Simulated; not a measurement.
**Pa2Te (antifluorite structure)**

Computed with an electronic-structure code (plane waves, PAW, 420 eV cutoff): PBEsol, scalar-relativistic, collinear spin, Γ-centred 8×8×8 mesh, 0.05 eV Gaussian smearing. The datasets are the program's generated set soft_2.

```
CELL_PARAMETERS angstrom
0.00000 3.50693 3.50693
3.50693 0.00000 3.50693
3.50693 3.50693 0.00000
ATOMIC_POSITIONS crystal
Pa 0.25000 0.25000 0.25000
Pa 0.75000 0.75000 0.75000
Te 0.00000 0.00000 0.00000
```

The start was a prototype's sites filled with these elements, not a measured cell.

Magnetic state: non-magnetic, site spin moments none.

The cell is relaxed to zero pressure at this level.

The cell has space group Fm-3m (read at 0.01 Å). In it the stress is 0.00, 0.00, 0.00, 0.00, 0.00, 0.00 GPa and the largest force component 0.000 eV/Å. Each change below starts from this cell, without further relaxation. Stress is in GPa, positive in compression, in the order xx, yy, zz, yz, xz, xy; energies are counted from the cell above and are free energies with the smearing's entropy, which match forces and stress in a metal.

Question: One atom was moved along a Cartesian axis, and these forces appeared. Which atom, and about how far?
```
atom  Fx (eV/Å)     Fy     Fz
 Pa1      0.130  0.000  0.000
 Pa2     -0.372  0.000  0.000
 Te3      0.241  0.000  0.000
```

Answer: Atom 2 (Pa) is moved by 0.05 Å along x; the energy changes by 9.3 meV per cell.

Question: A single strain component, atoms carried along, gave the stress -1.76, -1.76, -1.64, 0.00, 0.00, 0.00. Which component, and about how large?

Answer: An engineering strain of 2 % in zz; the energy changes by 9.1 meV per cell.

Scalar-relativistic only: spin–orbit splittings of the heavy atoms' levels are missing. The starting moments died out; a magnetic state reached from other starts isn't excluded.

Run times: 3 timed runs behind this (inputs of 3 atoms) needed 25 to 41 s of wall time each, on 4 threads (processor not recorded). The program was a development build.
